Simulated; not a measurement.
The calculation used an electronic-structure code, DFT PBE, scalar-relativistic, plane waves, PAW. Settings: cutoff 420 eV, Γ-centred meshes spaced at most about 0.3 Å⁻¹, and about 0.25 Å⁻¹ or finer for metals (2π included), Gaussian smearing. No spin polarisation in the final relaxations.

These are static total energies at zero pressure.

Two relaxed structures of Yb4Mg:

A.

```cif
data_structure
_symmetry_space_group_name_H-M 'Pm-3m'
_symmetry_Int_Tables_number 221
_cell_length_a 5.9540
_cell_length_b 5.9540
_cell_length_c 5.9540
_cell_angle_alpha 90.000
_cell_angle_beta 90.000
_cell_angle_gamma 90.000
_cell_volume 211.07
loop_
_atom_site_label
_atom_site_type_symbol
_atom_site_symmetry_multiplicity
_atom_site_Wyckoff_symbol
_atom_site_fract_x
_atom_site_fract_y
_atom_site_fract_z
_atom_site_occupancy
Yb1 Yb 3 c 0.00000 0.50000 0.50000 1
Yb2 Yb 1 a 0.00000 0.00000 0.00000 1
Mg1 Mg 1 b 0.50000 0.50000 0.50000 1
```

B.

```cif
data_structure
_symmetry_space_group_name_H-M 'P6/mmm'
_symmetry_Int_Tables_number 191
_cell_length_a 5.9867
_cell_length_b 5.9867
_cell_length_c 6.7832
_cell_angle_alpha 90.000
_cell_angle_beta 90.000
_cell_angle_gamma 120.000
_cell_volume 210.54
loop_
_atom_site_label
_atom_site_type_symbol
_atom_site_symmetry_multiplicity
_atom_site_Wyckoff_symbol
_atom_site_fract_x
_atom_site_fract_y
_atom_site_fract_z
_atom_site_occupancy
Yb1 Yb 2 c 0.33333 0.66667 0.00000 1
Yb2 Yb 2 d 0.33333 0.66667 0.50000 1
Mg1 Mg 1 b 0.00000 0.00000 0.50000 1
```

**Question.** Which would you expect to be lower, and how large is the difference?

**Answer.** A is lower, by 145 meV/atom. A has space group Pm-3m (No. 221), 42.2 Å³/atom and no gap on its mesh; B has space group P6/mmm (No. 191), 42.1 Å³/atom and no gap. Counting all near atoms (those within 1.25 times the shortest distance at each site; a plus sign parts nearer from farther groups; a slash parts the counts of unlike sites), A has Yb 2/12+8, Mg 6 and B has Yb 5/8, Mg 6. Even the lower one lies +0.39 eV/atom against the reference forms of the elements (uncorrected), so neither is stable at this level. In A, Yb on a site of symmetry 4/mmm has 2 Mg at 2.98 Å and 12 Yb at 4.21 Å; Yb on a site of symmetry m-3m has 12 Yb at 4.21 Å; around Mg lie 6 Yb at 2.98 Å. In B, Yb on its first site has 5 Yb at 3.39–3.46 Å; Yb on its second site has 5 Yb at 3.39–3.46 Å and 3 Mg at 3.46 Å; Mg is surrounded by 6 Yb at 3.46 Å. Both come from invented guesses. A third cell relaxed alike, in I4/mmm, lies 94 meV/atom below the lower of the two.

A magnetic state wasn't ruled out in cells without spin, among them Pm-3m. The 4f shell of Yb is treated without a Hubbard U. Trial moments died out on the coarse mesh in P6/mmm; another magnetic start might hold. Cells relaxed within their symmetry can be saddle points.

Wall times with 5 atoms in the input, where recorded: PBE single point (2 runs), 13 to 44 s each; PBE cell relaxation (3 runs), 77 s to 5.9 min each. They ran on one thread of Arm Neoverse V2. Launch command: `dft run input.yaml --threads 1 --pin off --max-ram 2560MiB --backend cpu --events-out ev --progress --plain --runs-dir out`. The times give a sense of scale, and aren't a controlled comparison. The hosts were shared, and the program was a development build.
